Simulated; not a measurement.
This guess for La2O is about to be relaxed.

```
La O
1.0
     1.64157   -8.10488    0.00000
     1.64157    8.10488    0.00000
     0.00000    0.00000    5.27191
La O
4 2
Direct
  0.61587 0.38413 0.25000
  0.94609 0.05391 0.25000
  0.05391 0.94609 0.75000
  0.38413 0.61587 0.75000
  0.28026 0.71974 0.25000
  0.71974 0.28026 0.75000
```

All numbers below come from an electronic-structure code, DFT PBE, scalar-relativistic, plane waves, PAW. Cutoff 420 eV, Gaussian smearing, Γ-centred meshes. Cell and atoms relax first on a coarse mesh, the cell is then made exact in the group found at 0.06 to 0.08 Å, and last on a converged mesh; the steps can't lower the symmetry of their start. No spin polarisation.

A guess keeps its type if space group and coordination stay and the shape of the cell changes little (axis ratios within about 15 %, angles within 6°); the volume may change.

Q: Does this structure survive the relaxation?

A: It doesn't keep its type. The symmetry stays Cmcm (No. 63). The volume per atom grows by 6.7 %, from 23.4 to 24.9 Å³. The shortest distance goes from 3.13 Å (La–O) to 2.49 Å (La–O). Counting neighbours within 15 % of an atom's shortest distance, the start has La 12, O 12 and the end La 2/4, O 6. In detail, at the end La on its first site has 4 O at 2.59–2.67 Å, 11 La at 3.47–3.82 Å and 2 La at 4.53 Å; La on its second site is surrounded by 2 O at 2.49 Å, 9 La at 3.47–3.82 Å, 2 O at 4.48 Å and 2 La at 4.53 Å; O is surrounded by 6 La at 2.49–2.67 Å.

```
CELL_PARAMETERS angstrom
1.90793 -7.58109 0.00000
1.90793 7.58109 0.00000
0.00000 0.00000 5.17214
ATOMIC_POSITIONS crystal
La 0.69459 0.30541 0.25000
La 0.92363 0.07637 0.25000
La 0.07637 0.92363 0.75000
La 0.30541 0.69459 0.75000
O 0.31776 0.68224 0.25000
O 0.68224 0.31776 0.75000
```

The last run used an 8×8×6 mesh (in the run's order of axes) for its 6-atom cell and Gaussian smearing of 0.10 eV. Symmetry constrained the relaxation, so the result can be a saddle point. Another cell of the same search, in P4/mmm, lies 76 meV/atom lower, so this cell isn't the stable form at this level.

In counts of neighbours, a slash parts the counts of unlike sites.

Time and hardware: 3 of the runs behind this (PBE cell relaxation; inputs of 3 to 6 atoms) took 31 s to 2.1 min of wall time each, on one thread of Intel Xeon 6975P-C (Granite Rapids). Launch command: `dft run input.yaml --threads 1 --pin off --max-ram 2560MiB --backend cpu --events-out ev --progress --plain --runs-dir out`. The hosts were shared, and the program was a development build.
